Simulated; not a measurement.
**Calculated with an electronic-structure code: Cs2SeCl6, single run**

The command:

```bash
dft run input.yaml --threads 1 --pin off --max-ram 2560MiB --backend cpu --events-out ev --progress --plain --runs-dir out
```

The input file (plane waves):

```yaml
crystal:
  lattice:
    - [0.0, 4.990399, 4.990399]
    - [4.990399, 0.0, 4.990399]
    - [4.990399, 4.990399, 0.0]
  atoms:
    - { symbol: Se, position: [0.0, 0.0, 0.0], spin: 0.2 }
    - { symbol: Cs, position: [0.25, 0.25, 0.25], spin: 0.2 }
    - { symbol: Cs, position: [0.75, 0.75, 0.75], spin: 0.2 }
    - { symbol: Cl, position: [0.76, 0.24, 0.24], spin: 0.2 }
    - { symbol: Cl, position: [0.24, 0.76, 0.24], spin: 0.2 }
    - { symbol: Cl, position: [0.24, 0.76, 0.76], spin: 0.2 }
    - { symbol: Cl, position: [0.76, 0.24, 0.76], spin: 0.2 }
    - { symbol: Cl, position: [0.24, 0.24, 0.76], spin: 0.2 }
    - { symbol: Cl, position: [0.76, 0.76, 0.24], spin: 0.2 }
  symmetry: { tolerance: 0.0003 }
kpoints:
  mp_grid: { grid: [3, 3, 3], shift: [0, 0, 0] }
magnetization:
  spin_polarized: true
scf:
  occupations: { method: fermi_dirac, width: 0.025 }
hamiltonian:
  pseudopotentials: { kind: paw }
  xc: r2scan
basis:
  ecutwfc: 500
output:
  forces: true
  stress: true
  eigenvalues: true
```

Origin of the cell: a known structure type with other elements, at an estimated volume, so it need not be a known compound.

Output (shortened):

```
Pseudopotentials: kind: paw
Pseudopotential: Se, paw, valence charge 16, recommended cutoff 500 eV (meta_gga), Se.paw
Pseudopotential: Cs, paw, valence charge 9, recommended cutoff 500 eV (meta_gga), Cs.paw
Pseudopotential: Cl, paw, valence charge 7, recommended cutoff 500 eV (meta_gga), Cl.paw
Functional definition: r2SCAN
  exchange = r2scan_x(k0 = k0, k1 = k1, a1 = a1)
  correlation = r2scan_c
Crystal: 9 atoms, lattice volume = 248.563 Å³
Basis set: ecut = 500 eV, 6303 PW (Γ), exchange–correlation on 216×216×216 points (64 copies of the dense FFT grid, shifted against one another)
Bands: 48, of which v1, the nominal top of the filled ones, is band 38 counted from 1 (37 counted from 0)
Symmetry: 48 space group operations
[… 13 lines left out …]
Initial density: superposition of atomic densities (chi_scale 0.1, normalization cell, long waves kept (reshape's long-wave potential 0.00 eV rms))
Starting moments: Σ|m| = 1.8 μB on 9 of 9 sites
Functional: x = r2scan, c = r2scan; τ floored in thin density (d = 2e-4 eV/Å³)
SCF iter   1: F=—  HF=-23367.578227 eV  Δρ=2.05e-2  dr2=1.11e1  dr2_τ=3.21e-2  dr2_m=1.29e-1  M=0.000 μB ∫|m|=0.161 μB
SCF iter   2: F=—  HF=-23365.353452 eV  Δρ=1.42e-2  dr2=5.10e0  dr2_τ=3.83e-3  dr2_m=6.49e-2  M=0.000 μB ∫|m|=0.121 μB  defer=38  κ⁻¹=1.0e0(r=1)
SCF iter   3: F=—  HF=-23363.408022 eV  Δρ=6.31e-3  dr2=6.90e-1  dr2_τ=4.92e-3  dr2_m=3.26e-2  M=0.000 μB ∫|m|=0.093 μB  defer=38  κ⁻¹=8.3e-3(r=2)
SCF iter   4: F=—  HF=-23363.150901 eV  Δρ=3.98e-3  dr2=7.95e-2  dr2_τ=2.01e-3  dr2_m=1.64e-2  M=0.000 μB ∫|m|=0.073 μB  defer=36  κ⁻¹=1.1e-4(r=3)
SCF iter   5: F=—  HF=-23363.164686 eV  Δρ=2.57e-3  dr2=6.69e-2  dr2_τ=5.77e-4  dr2_m=8.34e-3  M=0.000 μB ∫|m|=0.058 μB  defer=36  κ⁻¹=7.7e-5(r=4)
SCF iter   6: F=—  HF=-23363.155656 eV  Δρ=1.55e-3  dr2=4.07e-3  dr2_τ=1.01e-4  dr2_m=4.25e-3  M=0.000 μB ∫|m|=0.046 μB  defer=36  κ⁻¹=3.1e-5(r=5)
SCF iter   7: F=—  HF=-23363.156847 eV  Δρ=1.01e-3  dr2=4.86e-4  dr2_τ=2.72e-5  dr2_m=2.18e-3  M=0.000 μB ∫|m|=0.037 μB  defer=36
SCF iter   8: F=—  HF=-23363.157633 eV  Δρ=7.26e-4  dr2=2.04e-4  dr2_τ=7.61e-6  dr2_m=1.13e-3  M=0.000 μB ∫|m|=0.029 μB  defer=36  κ⁻¹=1.0e0(r=1)
SCF iter   9: F=—  HF=-23363.158553 eV  Δρ=1.70e-4  dr2=4.73e-5  dr2_τ=1.04e-6  dr2_m=5.45e-5  M=0.000 μB ∫|m|=0.012 μB  defer=36  κ⁻¹=3.2e-2(r=2)
SCF iter  10: F=—  HF=-23363.158550 eV  Δρ=5.48e-5  dr2=1.47e-5  dr2_τ=1.36e-7  dr2_m=5.02e-6  M=0.000 μB ∫|m|=0.006 μB  defer=36  κ⁻¹=8.2e-3(r=3)
SCF iter  11: F=—  HF=-23363.158563 eV  Δρ=3.56e-5  dr2=4.96e-6  dr2_τ=3.54e-8  dr2_m=1.98e-6  M=0.000 μB ∫|m|=0.003 μB  defer=36  κ⁻¹=5.6e-4(r=4)
SCF iter  12: F=—  HF=-23363.158572 eV  Δρ=6.42e-6  dr2=2.35e-7  dr2_τ=1.54e-9  dr2_m=3.48e-8  M=0.000 μB ∫|m|=0.000 μB  defer=36  κ⁻¹=9.9e-6(r=5)
SCF iter  13: F=—  HF=-23363.158572 eV  Δρ=4.10e-6  dr2=7.25e-8  dr2_τ=7.50e-10  dr2_m=1.84e-8  M=0.000 μB ∫|m|=0.000 μB  κ⁻¹=7.0e-6(r=6)
SCF iter  14: F=—  HF=-23363.158572 eV  Δρ=1.52e-6  dr2=5.61e-9  dr2_τ=1.43e-10  dr2_m=2.86e-9  M=0.000 μB ∫|m|=0.000 μB  κ⁻¹=7.0e-7(r=7)
SCF iter  15: F=—  HF=-23363.158572 eV  Δρ=6.36e-7  dr2=8.76e-10  dr2_τ=2.35e-11  dr2_m=4.80e-10  M=0.000 μB ∫|m|=0.000 μB  κ⁻¹=3.0e-7(r=8)
SCF iter  16: F=-23363.158572 eV  HF=-23363.158572 eV  Δρ=2.33e-7  dr2=2.17e-10  dr2_τ=3.31e-12  dr2_m=5.50e-11  M=0.000 μB ∫|m|=0.000 μB
WARN: the starting moments were not kept: the SCF closed with an absolute magnetisation of 1.9e-5 μB, where they sum to 1.8 μB in size (9 sites). That is at most 0.1 of that sum. Measured as […]
SCF 1 converged in 16 iterations: F = -23363.158572 eV  dr2 = 2.17e-10
this state was not tested for a lower state beside it, because the mixer in use, unlike msr1, does not test its closes by its own steps (another_mixer; see scf.mixing.algorithm and scf.lower_state_search)
SCF converged after 16 iterations
Magnetization: 0.0000 μB (38.0000 up, 38.0000 down)
Absolute magnetization: 0.0000 μB (∫|ρ↑−ρ↓|, with the PAW one-centre terms)
Spin contamination: 0.0000 ħ² per cell (⟨S²⟩ above its minimum at these occupations)
Per-site moments (μB) at R_I (Å): [(3.101e-6, 0.988099), (2.426e-7, 1.456189), (2.426e-7, 1.456189), (-1.487e-6, 0.988099), (-1.487e-6, 0.988099), (-1.487e-6, 0.988099), (-1.487e-6, 0.988099) […]
Free energy (F): -23363.158572 eV
Harris-Foulkes:  -23363.158572 eV  (|F-HF|=3.09e-10)
Internal energy: -23363.158572 eV  (E = F + TS)
E sigma→0 (E₀):  -23363.158572 eV
Fermi energy:    4.662414 eV
--- Per-component energies (eV) ---
  E_band       = -677.199213
  E_kinetic    = 1367.556940
  E_local      = -5399.192878  (includes V_loc(G=0)·N_el)
  E_nonlocal   = -359.260436
  E_hartree    = 2327.459731
  E_xc         = -1048.926365
  E_vxc        = -1190.950078  (∫ρ·V_xc dr)
  E_paw        = -16113.924775  (= ΣΔE_a)
  E_vpaw       = 188.766367  (= ΣTr[D̂ρ^β])
  E_aug_tail   = -0.000003  (compensation charges beyond the density's cutoff)
  E_vtau       = 60.961393  (kinetic-family band-sum trace: ∫τ·v_τ [+ j·A + Jᵃ·Aᵃ] dr)
  E_ewald      = -4134.387332
  E_core_change = -2.483453  (= ΣΔE_core)
  E_smearing   = -0.000000  (= −TS)
  Σ components = -23363.158572   (vs F -23363.158572, Δ=0.00e0)
--- Forces (eV/Å), atoms counted from 1 ---
  atom   1  Se     0.000000     0.000000     0.000000
  atom   2  Cs     0.000000    -0.000000    -0.000000
  atom   3  Cs    -0.000000    -0.000000    -0.000000
  atom   4  Cl     0.187904     0.000000    -0.000000
  atom   5  Cl    -0.000000     0.187904     0.000000
  atom   6  Cl    -0.187904    -0.000000     0.000000
  atom   7  Cl    -0.000000    -0.187904    -0.000000
  atom   8  Cl     0.000000     0.000000     0.187904
  atom   9  Cl    -0.000000     0.000000    -0.187904
  max |Σ_I F_I| component: 1.11e-16 eV/Å
--- Stress (GPa, compression-positive) ---
        2.757368      -0.000000      -0.000000
        0.000000       2.757368       0.000000
       -0.000000       0.000000       2.757368
  P = ⅓ Tr σ = 2.7574 GPa (27.574 kbar)
```

Caveats: a starting moment was lost.

The run took 49 s on 1 thread of Intel(R) Xeon(R) Platinum 8259CL CPU @ 2.50GHz (Skylake/Cascade Lake), with other jobs on the host, peak memory 1.3 GiB, from the program's own first density.
